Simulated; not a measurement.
All numbers below come from DFT PBE, scalar-relativistic, plane waves, PAW. All cells share a 420 eV cutoff and Γ-centred k meshes spaced about 0.3 Å⁻¹ or finer (0.25 for metals, 2π included). No spin polarisation.

All energies are static (0 K, no zero-point motion).

Two forms of La3Sn3Pt2 were relaxed alike.

A.

```cif
data_structure
_symmetry_space_group_name_H-M 'R-3m:H'
_symmetry_Int_Tables_number 166
_cell_length_a 5.9855
_cell_length_b 5.9855
_cell_length_c 20.6773
_cell_angle_alpha 90.000
_cell_angle_beta 90.000
_cell_angle_gamma 120.000
_cell_volume 641.55
loop_
_atom_site_label
_atom_site_type_symbol
_atom_site_symmetry_multiplicity
_atom_site_Wyckoff_symbol
_atom_site_fract_x
_atom_site_fract_y
_atom_site_fract_z
_atom_site_occupancy
La1 La 3 b 0.66667 0.33333 0.83333 1
La2 La 6 c 0.33333 0.66667 0.75699 1
Sn1 Sn 9 e 0.50000 0.00000 0.00000 1
Pt1 Pt 6 c 0.33333 0.66667 0.89032 1
```

B.

```cif
data_structure
_symmetry_space_group_name_H-M 'P-6m2'
_symmetry_Int_Tables_number 187
_cell_length_a 7.7771
_cell_length_b 7.7771
_cell_length_c 4.3064
_cell_angle_alpha 90.000
_cell_angle_beta 90.000
_cell_angle_gamma 120.000
_cell_volume 225.57
loop_
_atom_site_label
_atom_site_type_symbol
_atom_site_symmetry_multiplicity
_atom_site_Wyckoff_symbol
_atom_site_fract_x
_atom_site_fract_y
_atom_site_fract_z
_atom_site_occupancy
La1 La 3 j 0.68496 0.84248 0.00000 1
Sn1 Sn 3 k 0.92905 0.46452 0.50000 1
Pt1 Pt 1 b 0.00000 0.00000 0.50000 1
Pt2 Pt 1 e 0.66667 0.33333 0.00000 1
```

Question: Which would you expect to be lower, and how large is the difference?

Answer: They are level within the accuracy (4 meV/atom apart, with B the lower in these runs). A has space group R-3m (No. 166), 26.7 Å³/atom and no gap on its mesh; B has space group P-6m2 (No. 187), 28.2 Å³/atom and no gap. Counting all near atoms (those within 1.25 times the shortest distance at each site; a plus sign parts nearer from farther groups; a slash parts the counts of unlike sites), A has La 1/18, Sn 6+4, Pt 4 and B has La 2+6, Sn 8, Pt 6. In A, La on a site of symmetry -3m is surrounded by 6 Pt at 3.65 Å, 6 La at 3.80 Å and 6 Sn at 3.86 Å; around Sn lie 2 Pt at 2.85 Å, 4 Sn at 2.99 Å, 4 La at 3.53 Å and 2 La at 3.86 Å; around Pt lie 1 La at 2.76 Å, 3 Sn at 2.85 Å, 3 La at 3.48 Å and 3 La at 3.65 Å; 1 more site not described. In B, La has 2 Pt at 3.02 Å, 4 Sn at 3.35 Å, 2 La at 3.68 Å, 2 Pt at 3.89 Å and 4 La at 4.10–4.31 Å; Sn has 2 Pt at 2.79 Å, 2 Sn at 3.06 Å and 4 La at 3.35 Å; Pt on its first site has 6 La at 3.02 Å; 1 more site not described. Both come from trial cells of a structure search, whose lowest cell (Pmmm, 26.4 Å³/atom) lies 21 meV/atom below the lower of the two.

For metals, differences of a few meV/atom aren't resolved. Spin–orbit coupling, which can matter for Pt, is left out. Cells relaxed within their symmetry can be saddle points. Some types were kept out of the candidates beforehand, so the set may lack a known form.

Time and hardware: 3 of the runs behind this (PBE cell relaxation; inputs of 8 atoms) took 12 to 24 min of wall time each, on one thread of Intel Xeon at 2.5 GHz (Skylake/Cascade Lake). Launch command: `dft run input.yaml --threads 1 --pin off --max-ram 2560MiB --backend cpu --events-out ev --progress --plain --runs-dir out`. The hosts were shared, so the times are rough. The program was a development build.
